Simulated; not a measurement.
Computed with DFT PBE, scalar-relativistic, plane waves, PAW. All cells share a 420 eV cutoff and Γ-centred k meshes spaced at most about 0.3 Å⁻¹ (about 0.25 or finer for metals, 2π included). No spin polarisation.

Each guess is relaxed in cell and atoms at zero pressure, on a coarse mesh first where it starts far from rest and then on a converged one. The steps can't lower the symmetry of the start, but it can rise. Energies are static (0 K, no zero-point motion).

Two unrelaxed guesses for Sc₃BP₂:

Guess 1.

```xyz
6
Lattice="4.0824 0.0000 0.0000 0.0000 4.0824 0.0000 0.0000 0.0000 6.5967" Properties=species:S:1:pos:R:3 pbc="T T T"
Sc    0.0000    0.0000    0.0000
Sc    2.0412    2.0412    5.1369
Sc    2.0412    2.0412    1.4599
B     2.0412    2.0412    3.2984
P     0.0000    2.0412    3.2984
P     2.0412    0.0000    3.2984
```

Guess 2.

```xyz
6
Lattice="3.7663 0.0000 0.0000 0.0000 3.7663 0.0000 0.0000 0.0000 6.2650" Properties=species:S:1:pos:R:3 pbc="T T T"
Sc    0.0000    0.0000    0.0000
Sc    1.8832    0.0000    4.2328
Sc    0.0000    1.8832    2.0322
B     1.8832    1.8832    0.0000
P     1.8832    0.0000    1.6736
P     0.0000    1.8832    4.5914
```

Question: Which guess leads to the lower structure, and by how much?

Answer: Guess 2 ends lower, by 1.09 eV/atom. Guess 1: P4/mmm at 18.3 Å³/atom → P4/mmm at 20.3 Å³/atom; Guess 2: P-4m2 at 14.8 Å³/atom → P-4m2 at 16.3 Å³/atom. The shortest distance is 1.97 Å (B–P) in the end of guess 1 and 2.58 Å (Sc–B) in the end of guess 2. End of guess 1. Conventional cell: a = 3.948 Å, c = 7.811 Å. Sc on a site of symmetry 4/mmm is surrounded by 8 Sc at 3.26 Å; around B lie 4 P at 1.97 Å and 2 Sc at 2.22 Å; P is surrounded by 2 B at 1.97 Å, 4 P at 2.79 Å and 4 Sc at 2.97 Å; 1 more site not described. End of guess 2. Conventional cell: a = 3.642 Å, c = 7.373 Å. Around Sc on a site of symmetry -4m2 lie 4 B at 2.58 Å, 4 P at 2.79 Å and 4 Sc at 3.14 Å; around B lie 4 Sc at 2.58 Å, 4 P at 2.79 Å and 4 Sc at 3.14 Å; around P lie 7 Sc at 2.61–2.79 Å and 2 B at 2.79 Å; 1 more site not described.

Ends held by symmetry can be saddle points. Neither end is the lowest form computed: that has space group P1 (No. 1) and lies 18 meV/atom below the better end. Some types were kept out of the candidates beforehand, so the set may lack a known form.
